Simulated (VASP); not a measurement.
Here is a VASP 6.6.1 calculation.

File INCAR:

```
SYSTEM = Zn
PREC = Accurate
ENCUT = 700
EDIFF = 1E-7
ISMEAR = 1
SIGMA = 0.1
LREAL = .False.
LASPH = .True.
NELM = 80
ALGO = Normal
ISIF = 2
LWAVE = .False.
LCHARG = .False.
GGA = PE
NBANDS = 32
KPAR = 2
```

The input KPOINTS:

```
Automatic mesh
0
Gamma
  20 20 8
  0 0 0
```

Contents of POSCAR:

```
Zn                                      
1.0
    2.6862855300      0.0000000000      0.0000000000
   -1.3431427700      2.3263915500      0.0000000000
    0.0000000000      0.0000000000      9.8428782800
  Zn            
     4
Direct
     0.0000000000000000    0.0000000000000000    0.0000000000000000
     0.3333330000000032    0.6666669999999968    0.2500000000000000
     0.6666669999999968    0.3333330000000032    0.5000000000000000
     0.3333330000000032    0.6666669999999968    0.7500000000000000
```

Potentials or basis: VASP PAW PBE potentials, release 64 (Zn).

Run with:

```bash
$ cat potpaw_PBE.64/Zn/POTCAR > POTCAR
$ mpirun -np 2 vasp_std > vasp.out
```

Task: Estimate the band gap on the k mesh.

Result: None (metal or under the smearing width).

Task: Estimate the pressure.

Result: -0.8 GPa.

Stress tensor (GPa, compression positive):
```
-1.16  0.00  0.00
 0.00 -1.16  0.00
 0.00  0.00  0.00
```

Time and hardware: the PBE single point behind this (4 atoms in its input) needed 2.1 min (wall time) on 2 MPI ranks of Intel Xeon 6975P-C (Granite Rapids). The host was shared with other jobs, which can slow a run.
